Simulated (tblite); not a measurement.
# How the settings of tblite move a run on HgSe

Simulated with tblite 0.8.0. This is a test of settings. The cell was built from a prototype and was relaxed with r2SCAN in plane waves (unnamed code). Not every such cell is a known phase. All runs are without spin polarisation.

The symmetry is F-43m (No. 216, cubic); a = 6.185 Å in the conventional setting, 29.58 Å³ an atom. Hg is surrounded by 4 Se at 2.68 Å; Se is surrounded by 4 Hg at 2.68 Å.

The base run uses GFN2-xTB on a cluster of 64 atoms.

```python
import json
from ase import Atoms
from ase.build import make_supercell
from ase.units import Bohr, GPa, Hartree
from tblite.interface import Calculator

atoms = Atoms(['Hg', 'Se'],
              cell=[[0.0, 3.09266509, 3.09266509], [3.09266509, 0.0, 3.09266509], [3.09266509, 3.09266509, 0.0]],
              scaled_positions=[[0.0, 0.0, 0.0], [0.25, 0.25, 0.25]],
              pbc=True)
cluster = make_supercell(atoms, [[-2, 2, 2], [-2, -2, 2], [2, -2, 2]])
calc = Calculator('GFN2-xTB', cluster.numbers, cluster.positions / Bohr, lattice=cluster.cell[:] / Bohr, periodic=cluster.pbc)
calc.set('temperature', 0.02 / Hartree)
calc.set('max-iter', 150)
res = calc.singlepoint()
levels = res.get('orbital-energies') * Hartree
nv = round(res.get('orbital-occupations').sum() / 2)
cells = len(cluster) // len(atoms)
out = {'energy_per_cell': res.get('energy') * Hartree / cells, 'homo': levels[nv - 1], 'lumo': levels[nv],
       'stress': (-res.get('virial') * Hartree / cluster.get_volume() / GPa).tolist(), 'charges': res.get('charges')[:len(atoms)].tolist(), 'electrons': 2 * nv / cells}
json.dump(out, open('results.json', 'w'))
for key, value in out.items():
    print(key, value)
```

Command: `python run.py`. It took 3.9 s on 1 thread of Intel(R) Xeon(R) 6975P-C (Granite Rapids) (shared host), peak memory 0.11 GiB.

It converged with no gap at the points read and a pressure of 8.52 GPa (positive in compression). xTB was fitted to molecules, so gaps, charges and pressures of solids can be far off.

Each further run moved one setting: method (Hamiltonian); mixer-damping (damping of the charge mixer); temperature (electronic temperature in eV); charge (charge of the whole cluster); cluster (size of the cluster in conventional cells). Changes are from the base run, which isn't itself converged in every setting; energies of another Hamiltonian, functional, basis or charge aren't compared, and those at a high electronic temperature are mostly its entropy term.

```
                          setting  how it ended  gap change (eV)  energy change (meV/atom)  pressure change (GPa)  time (s)
               method = IPEA1-xTB     converged             0.00                         –                 -11.60       1.9
              mixer-damping = 0.7     converged             0.00                       0.0                   0.00       3.4
                temperature = 0.3     converged             0.00                     -37.4                  -0.02       3.5
  charge = -2.0 (poor on purpose)     converged                –                         –                      –       3.4
cluster = 1x1x1 (poor on purpose)     converged             0.00                     544.1                  10.65      0.74
```

mixer-damping = 0.7 changes nothing that matters here.

Spin-orbit coupling is left out; in compounds of Pb, Bi, Tl or Hg it can lower a gap by up to about 1 eV, split its edges or invert the bands.
